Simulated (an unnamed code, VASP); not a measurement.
# MoSe2 in VASP and in the unnamed code

The input INCAR:

```
SYSTEM = MoSe2
  PREC = Accurate
  ENCUT = 520
  EDIFF = 1E-6
  ISMEAR = 0
  SIGMA = 0.05
  LREAL = .False.
  LASPH = .True.
  NELM = 60
  ALGO = Fast
  ISIF = 2
  LWAVE = .False.
  LCHARG = .True.
  ISPIN = 2
  MAGMOM = 1 0 0
  LORBIT = 11
  NUPDOWN = 4
  LMAXMIX = 4
  LDAU = .True.
  LDAUTYPE = 2
  LDAUL = 2 -1
  LDAUU = 3 0
  LDAUJ = 0 0
  LDAUPRINT = 1
  GGA = PE
  LELF = .True.
  LVHAR = .True.
```

The input KPOINTS:

```
regular mesh
0
Gamma
  6 6 3
  0 0 0
```

POSCAR

```
MoSe2
1.0
    3.7492719900      0.0000000000      0.0000000000
   -1.8746360000      3.2469647900      0.0000000000
    0.0000000000      0.0000000000      6.0483538800
Mo Se
1 2
Direct
    0.0000000000      0.0000000000      0.0000000000
    0.3333333333      0.6666666667      0.2520000000
    0.6666666667      0.3333333333      0.7480000000
```

File input.yaml:

```yaml
crystal:
  lattice:
    - [3.74927199, 0.0, 0.0]
    - [-1.874636, 3.24696479, 0.0]
    - [0.0, 0.0, 6.04835388]
  atoms:
    - { symbol: Mo, position: [0.0, 0.0, 0.0], spin: 4.0 }
    - { symbol: Se, position: [0.3333333333, 0.6666666667, 0.252] }
    - { symbol: Se, position: [0.6666666667, 0.3333333333, 0.748] }
hamiltonian:
  xc: pbe
  pseudopotentials: { kind: paw }
  hubbard: { sites: [{ species: Mo, l: d, u_eff: 3.0 }] }
magnetization:
  spin_polarized: true
  initial_magnetization: 4.0
  spin_locking: { lock_magnetization: hard }
kpoints:
  mp_grid: { grid: [6, 6, 3] }
scf:
  occupations: { method: gaussian, width: 0.05 }
output:
  forces: true
  stress: true
  eigenvalues: true
```

Measurements of this composition are mostly on another form, of space group No. 194.

Alike in both runs: task single point; functional PBE; k mesh 6 × 6 × 3; occupations gaussian, width 0.05 eV; collinear spin, ferromagnetic start; fixed moment 4 μB; Hubbard terms Mo d U = 3 eV.

|  | VASP | unnamed code |
| --- | --- | --- |
| version | VASP 6.6.1 | unnamed code |
| potentials or method | VASP PAW PBE potentials, release 64 (Mo_sv, Se) | unnamed-code PAW |
| plane-wave cutoff (eV) | 520 | 420 |
| valence electrons in the cell | 26 | 46 |

|  | VASP | unnamed code | unnamed code less VASP |
| --- | --- | --- | --- |
| gap on the k mesh at the Fermi level (eV) | none | none | - |
| pressure (GPa) | 2.9 | 2.5 | -0.36 |
| largest component of the traceless stress (GPa) | 2.10 | 2.30 | +0.194 |
| rms of the force components (eV/Å) | 0.015 | 0.013 | -0.0021 |
| net moment per atom (μB) | 1.33 | 1.33 | 0.000 |
| size of the moment on the site where the two differ most (μB) | 2.69 | 2.33 | -0.356 |

Site moments also hang on the region over which each program counts them. The programs project onto different local orbitals, so the same U acts differently. Atom by atom the forces differ by 0.029 eV/Å (rms over components). A gap of «none» marks a metal or a gap that the smearing closes. The two sets of potentials don't hold the same shells in valence.

Caveats: this functional lacks dispersion, which binds the layers, so the pressure and a relaxed spacing across them are unreliable; the total moment is fixed, so each spin has its own Fermi level; the moment is held away from its start (VASP); the magnetic or orbital state may not be the lowest (unnamed code); the thresholds are loose for stress (unnamed code). The state reached can hang on the start; a lower one may exist.

Time and hardware:

- unnamed code: 6.7 s of wall time on 1 thread of an Intel Xeon at 2.3 GHz, started by `dft run input.yaml --threads 1 --pin off --max-ram 3584MiB --backend cpu --events-out ev --progress --plain --runs-dir out`.

Each time is that of a single run on a shared host, so it is rough. A run may also have computed things that aren't shown. The unnamed code was a development build. These times show the scale of the cost.
